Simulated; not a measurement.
Theory: DFT PBE, scalar-relativistic, plane waves, PAW. All cells share a 420 eV cutoff and Γ-centred k meshes spaced at most about 0.3 Å⁻¹ (about 0.25 or finer for metals, 2π included). No spin polarisation in the final relaxations.

These are static total energies at zero pressure.

Two forms of ScH₃ were relaxed alike.

1.

```
CELL_PARAMETERS angstrom
4.51403 0.00000 0.00000
-2.25701 3.90926 0.00000
0.00000 0.00000 3.39714
ATOMIC_POSITIONS crystal
Sc 0.33333 0.66667 0.75000
Sc 0.66667 0.33333 0.25000
H 0.81781 0.18219 0.75000
H 0.36439 0.18219 0.75000
H 0.18219 0.81781 0.25000
H 0.63561 0.81781 0.25000
H 0.81781 0.63561 0.75000
H 0.18219 0.36439 0.25000
```

2.

```
CELL_PARAMETERS angstrom
5.14070 0.00000 0.00000
-2.57035 4.45198 0.00000
0.00000 0.00000 3.19204
ATOMIC_POSITIONS crystal
Sc 0.33333 0.66667 0.75000
Sc 0.66667 0.33333 0.25000
H 0.68248 0.09199 0.75000
H 0.40951 0.31752 0.75000
H 0.31752 0.90801 0.25000
H 0.59049 0.68248 0.25000
H 0.90801 0.59049 0.75000
H 0.09199 0.40951 0.25000
```

Question: Which form is favoured at zero pressure, and by what margin per atom?

Answer: Cell 2 is lower, by 100 meV/atom. Cell 1 has the Ni3Sn (D0_19) type, space group P6_3/mmc (No. 194), 7.5 Å³/atom and no gap on its mesh; cell 2 has space group P6_3/m (No. 176), 9.1 Å³/atom and a gap of 2.43 eV. Counting H atoms around Sc (those within 1.25 times the shortest such distance or 1.15 times the sum of covalent radii; a plus sign parts nearer from farther groups), cell 1 has Sc 6+6 and cell 2 has Sc 9. The lower one is the more open, so pressure narrows the difference. In cell 1, around Sc lie 6 H at 2.07 Å, 6 H at 2.26 Å and 6 Sc at 3.11 Å; H has 2 H at 2.05 Å, 2 Sc at 2.07 Å, 4 H at 2.22 Å, 2 Sc at 2.26 Å and 2 H at 2.47 Å. In cell 2, Sc is surrounded by 9 H at 2.02–2.05 Å; around H lie 3 Sc at 2.02–2.05 Å, 4 H at 2.22–2.28 Å and 4 H at 2.49 Å. Both come from invented guesses.

Kohn–Sham gaps at this level usually fall short of measured ones. The zero gap of P6_3/mmc may come from the functional, which often closes small gaps. With hydrogen, zero-point motion can shift such differences by 10 meV/atom or more. Cells relaxed within their symmetry can be saddle points. The P6_3/m cell of ScH3 came from shaking the P6_3/mmc one.

Cost: of two of the runs behind this (PBE cell relaxation; inputs of 8 atoms), the shorter needed 12 s of wall time and the longer 40 s, on one thread of Arm Neoverse V2. Launch command: `dft run input.yaml --threads 1 --pin off --max-ram 2048MiB --backend cpu --events-out ev --progress --plain --runs-dir out`. The hosts were shared, and the program was a development build.
